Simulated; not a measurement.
# RaF2 (fluorite): zero-pressure volume and bulk modulus with rPW86-PBE + rVV10

An exercise on one series of results from a longer session: the logs are not shown, and one member is left open.

Program: an electronic-structure code. Level of theory: DFT rPW86-PBE + rVV10, scalar-relativistic, plane waves, PAW. These are calculated values, not measurements.

1 further run of the same task is left out (it didn't finish).

**Starting point**

It takes space group Fm-3m (No. 225, cubic). The conventional cell has a = 6.368 Å, b = 6.368 Å, c = 6.368 Å, α = 90.00°, β = 90.00°, γ = 90.00°. Ra (site symmetry m-3m) is surrounded by 8 F at 2.76 Å. F (site symmetry -43m) has 4 Ra at 2.76 Å as nearest neighbours.

Structure file:

```cif
data_structure
_symmetry_space_group_name_H-M 'P 1'
_symmetry_Int_Tables_number 1
_cell_length_a 4.5029
_cell_length_b 4.5029
_cell_length_c 4.5029
_cell_angle_alpha 60.000
_cell_angle_beta 60.000
_cell_angle_gamma 60.000
_cell_volume 64.56
loop_
_atom_site_label
_atom_site_type_symbol
_atom_site_fract_x
_atom_site_fract_y
_atom_site_fract_z
_atom_site_occupancy
Ra1 Ra 0.00000 0.00000 0.00000 1
F1 F 0.25000 0.25000 0.25000 1
F2 F 0.75000 0.75000 0.75000 1
```

At PBE, an earlier run found 1.87 GPa for this cell of 21.519 Å³/atom (6×6×6 mesh), gap on the mesh 6.09 eV.

The first run:

The input, input.yaml:

```yaml
crystal:
  lattice:
    - [0.0, 3.1840005424, 3.1840005424]
    - [3.1840005424, 0.0, 3.1840005424]
    - [3.1840005424, 3.1840005424, 0.0]
  atoms:
    - { symbol: Ra, position: [0.0, 0.0, 0.0] }
    - { symbol: F, position: [0.25, 0.25, 0.25] }
    - { symbol: F, position: [0.75, 0.75, 0.75] }
basis:
  ecutwfc: 600
  ecutrho_ratio: 5
kpoints:
  mp_grid: { grid: [6, 6, 6] }
hamiltonian:
  xc: { exchange: rpw86, correlation: pbe }
  dispersion: rvv10
scf:
  occupations: { method: gaussian, width: 0.05 }
output:
  forces: true
  stress: true
  eigenvalues: true
```

Command:

```sh
> dft run input.yaml --threads 4 --pin off --max-ram 6144MiB --backend cpu --events-out ev --progress --plain --runs-dir out
```

Steps of the session up to this table: At the given cell; Stepping to 21.653 Å³/atom; Stepping to 21.865 Å³/atom; Volume × 0.98 of the new zero; Volume × 1.02 of the new zero; Volume × 0.96 of the new zero; Volume × 1.04 of the new zero.

One of the session's tables, all rows but one given; the rest of the session is left out.

It belongs to the step «Energy and pressure against volume». 

```
volume (Å³/atom)  energy (meV/atom)  pressure (GPa)
          20.991               6.66            2.53
          21.428               1.60            1.20
          21.865               0.00            0.00
          22.303                  ?               ?
          22.740               5.65           -1.99
```

Estimate the missing values for volume (Å³/atom) = 22.303.

Worked estimate for «energy (meV/atom)». A straight line through the neighbours (21.865, 0.00) and (22.740, 5.65) gives 0.00 + (5.65 − 0.00) × (22.303 − 21.865) / (22.740 − 21.865) = 2.83; a parabola fitted to 3 rows on both sides gives 1.35.

**Answer.** energy (meV/atom): 1.47; pressure (GPa): -1.06. In «energy (meV/atom)» the line misses by +1.36 and the parabola by -0.12.

Timing: 8 of the runs behind this (inputs of 3 atoms) took 0.88 to 1.5 s of wall time each (median 1.5 s), on 4 threads of Arm Neoverse V2. Among them: PBE single point, 0.88 s. The hosts were shared, and the program was a development build.
